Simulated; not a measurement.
MoSe2 as a 2H monolayer at its r2SCAN geometry, run at 4 levels of theory. (Simulation; no magnetic order is allowed.)

The PBE+SOC input:
```yaml
crystal:
  lattice:
    - [3.3189260844, 0.0, 0.0]
    - [-1.6594630422, 2.8742743024, 0.0]
    - [0.0, 0.0, 30.9777226384]
  atoms:
    - { symbol: Mo, position: [0.3333333333, 0.6666666667, 0.2905313636] }
    - { symbol: Se, position: [0.6666666667, 0.3333333333, 0.343903101] }
    - { symbol: Se, position: [0.6666666667, 0.3333333333, 0.2371596262] }
  periodic: [true, true, false]
kpoints:
  mp_grid: { grid: [12, 12, 1] }
  band_path:
    path: [[0.0, 0.0, 0.0], [0.5, 0.0, 0.0], [0.3333333333, 0.3333333333, 0.0]]
    npoints: 1
hamiltonian:
  xc: pbe
scf:
  occupations: { method: fixed }
  n_extra_bands: 8
magnetization:
  noncollinear: true
  spin_orbit: true
output:
  forces: true
  stress: true
  eigenvalues: true
```

Main results, then, where recorded, the levels near the gap in eV from the Fermi energy (columns number the bands from 0), one row a point of the path (Γ, M, K):
```
Crystal: 3 atoms, lattice volume = 295.512 Å³
Symmetry: 12 space group operations + 12 with time reversal
Magnetic group: BNS 187.210 (UNI 1440)
```
```
Basis set: ecut = 420 eV, 5875 PW (Γ)
k-points: 19 of 144 (time reversal used)
SCF converged after 9 iterations
Free energy (F): -15897.720453 eV
Fermi energy:    -5.248040 eV
--- Forces (eV/Å), atoms counted from 1 ---
  atom   1  Mo      0.00000      0.00000      0.00000
  atom   2  Se      0.00000      0.00000      0.26477
  atom   3  Se      0.00000      0.00000    -0.26477
--- 2D stress c σ (N/m, compression-positive) ---
        0.562327       0.000000       0.000000
        0.000000       0.562327       0.000000
        0.000000       0.000000       0.000000
  P = ½ c Tr σ = 0.5623 N/m
```
```tsv
band_36	band_37	band_38	band_39	band_40	band_41	band_42	band_43	band_44	band_45	band_46	band_47	band_48	band_49	band_50	band_51
-2.290	-2.290	-1.841	-1.841	-1.398	-1.398	-1.199	-1.199	-0.277	-0.277	2.623	2.623	2.887	2.887	2.920	2.920
-3.918	-3.918	-2.890	-2.890	-1.939	-1.939	-0.835	-0.835	-0.731	-0.731	1.766	1.766	2.214	2.214	3.481	3.481
-4.097	-4.013	-3.529	-3.493	-3.085	-2.887	-2.180	-2.153	-0.187	0.000	1.324	1.345	2.562	2.574	2.926	3.071
```

PBE+SOC gives a direct gap of 1.32 eV at K.

HSE06. Against the first input these blocks differ (the band path and keys that only write files left aside):
```yaml
kpoints:
  mp_grid: { grid: [6, 6, 1] }
hamiltonian:
  xc: hse06
scf:
  occupations: { method: fixed }
  n_extra_bands: 4
```
(magnetization left out)

```
Basis set: ecut = 420 eV, 5875 PW (Γ)
k-points: 7 of 36 (time reversal used)
Exchange kernel: α = 0.2500, screened, ω = 0.2079 Å⁻¹, Wigner–Seitz truncation, v(0) = 1045.3414 eV·Å³, q-mesh 6×6×1
hybrid outer 1: dexx = +1.168e-2 eV, tail = 1.11e-4 eV
hybrid outer 2: dexx = +8.652e-7 eV, tail = 3.67e-8 eV, Δε = 1.25e-3 eV, ΔF = 9.61e-3 eV/Å
hybrid outer 3: dexx = +6.523e-10 eV, tail = 1.04e-9 eV, Δε = 8.80e-5 eV, ΔF = 4.48e-5 eV/Å
hybrid SCF converged: 3 outer / 15 inner (+5 warm-up)
Free energy (F): -15901.155628 eV
Fermi energy:    -5.748289 eV
--- Forces (eV/Å), atoms counted from 1 ---
  atom   1  Mo      0.00000      0.00000      0.00000
  atom   2  Se      0.00000      0.00000    -0.27965
  atom   3  Se      0.00000      0.00000      0.27965
--- 2D stress c σ (N/m, compression-positive) ---
       -2.217607       0.000000       0.000000
        0.000000      -2.217607       0.000000
        0.000000       0.000000       0.000000
  P = ½ c Tr σ = -2.2176 N/m
```
```tsv
band_18	band_19	band_20	band_21	band_22	band_23	band_24	band_25
-2.570	-2.059	-1.362	-1.362	-0.268	3.513	3.513	3.795
-4.375	-3.186	-2.152	-0.883	-0.845	2.434	2.924	4.351
-4.437	-3.910	-3.306	-2.430	0.000	1.865	3.334	3.808
```

HSE06 gives a direct gap of 1.86 eV at K. With the atoms held, the mean in-plane stress is -2.2 N/m (compression positive). The stress of a hybrid is loosely converged here.

Question: Another run on the same cell gave
```
Basis set: ecut = 420 eV, 5875 PW (Γ)
k-points: 7 of 36 (time reversal used)
hybrid outer 1: dexx = +1.175e-2 eV, tail = 1.13e-4 eV
hybrid outer 2: dexx = +1.188e-6 eV, tail = 5.89e-8 eV, Δε = 2.81e-3 eV
hybrid SCF converged: 2 outer / 11 inner (+6 warm-up)
Free energy (F): -15898.552889 eV
Fermi energy:    -5.612286 eV
```
```tsv
band_36	band_37	band_38	band_39	band_40	band_41	band_42	band_43	band_44	band_45	band_46	band_47	band_48	band_49	band_50	band_51
-2.720	-2.720	-2.169	-2.169	-1.625	-1.625	-1.384	-1.384	-0.379	-0.379	3.231	3.231	3.521	3.521	3.563	3.563
-4.511	-4.511	-3.324	-3.324	-2.301	-2.301	-1.050	-1.050	-0.931	-0.931	2.294	2.294	2.801	2.801	4.225	4.225
-4.631	-4.529	-4.070	-4.039	-3.543	-3.321	-2.581	-2.548	-0.254	0.000	1.709	1.753	3.202	3.214	3.583	3.775
```
Which level of theory and mesh gave it?

Answer: It is HSE06+SOC, judged by the exchange loop and the size of the gap (a near hybrid could fit too), on 6×6×1; the blocks that differ from the first input, but for the band path:
```yaml
kpoints:
  mp_grid: { grid: [6, 6, 1] }
hamiltonian:
  xc: hse06
output:
  eigenvalues: true
```
HSE06+SOC gives a direct gap of 1.71 eV at K.

Question: In the first input these blocks are replaced (the band path and keys that only write files left aside):
```yaml
kpoints:
  mp_grid: { grid: [6, 6, 1] }
hamiltonian:
  xc: pbe0
scf:
  occupations: { method: fixed }
  n_extra_bands: 4
```
(magnetization left out)
What comes out?

Answer:
```
Basis set: ecut = 420 eV, 5875 PW (Γ)
k-points: 7 of 36 (time reversal used)
Exchange kernel: α = 0.2500, full range, Wigner–Seitz truncation, v(0) = 16181.2350 eV·Å³, q-mesh 6×6×1
hybrid outer 1: dexx = +1.671e-2 eV, tail = 1.43e-4 eV
hybrid outer 2: dexx = +3.231e-6 eV, tail = 8.44e-8 eV, Δε = 1.89e-3 eV, ΔF = 9.23e-3 eV/Å
hybrid outer 3: dexx = +1.348e-9 eV, tail = 9.36e-10 eV, Δε = 4.54e-5 eV, ΔF = 9.01e-5 eV/Å
hybrid SCF converged: 3 outer / 17 inner (+5 warm-up)
Free energy (F): -15900.618081 eV
Fermi energy:    -6.087148 eV
--- Forces (eV/Å), atoms counted from 1 ---
  atom   1  Mo      0.00000      0.00000      0.00000
  atom   2  Se      0.00000      0.00000    -0.27173
  atom   3  Se      0.00000      0.00000      0.27173
--- 2D stress c σ (N/m, compression-positive) ---
       -2.272252       0.000000       0.000000
        0.000000      -2.272252       0.000000
        0.000000       0.000000       0.000000
  P = ½ c Tr σ = -2.2723 N/m
```
```tsv
band_18	band_19	band_20	band_21	band_22	band_23	band_24	band_25
-2.625	-2.106	-1.376	-1.376	-0.292	4.209	4.209	4.506
-4.445	-3.238	-2.197	-0.898	-0.869	3.118	3.634	5.061
-4.507	-3.969	-3.356	-2.475	0.000	2.524	4.031	4.530
```
The PBE0 gap is direct at K: 2.52 eV. The mean in-plane stress at these positions is -2.3 N/m, compression counted positive. The stress of a hybrid is loosely converged here.

Small level splittings and stresses of the hybrids carry the error of their coarser meshes.

Totals of different functionals, or with and without spin-orbit coupling, can't be compared.

Only the levels marked +SOC include spin-orbit coupling.

The meshes of the hybrids are coarse, so their gaps aren't converged to the digits shown.

Time and hardware: 7 timed runs behind this (inputs of 3 atoms) needed 9.2 to 65 s of wall time each (median 20 s), on 2 threads of AMD EPYC 7R13 (Zen 3), plus one NVIDIA H100 GPU for 6 of the runs. Of these: PBE band structure, 11 s on 2 threads; r2SCAN relaxation, 14 s on one NVIDIA H100 GPU, with 2 threads; PBE relaxation, 20 s on one NVIDIA H100 GPU, with 2 threads; HSE06 single point, 36 s on one NVIDIA H100 GPU, with 2 threads; PBE0 single point, 44 s on one NVIDIA H100 GPU, with 2 threads. The times give a sense of scale, and aren't a controlled comparison. The hosts were shared with other jobs. The program was a development build.
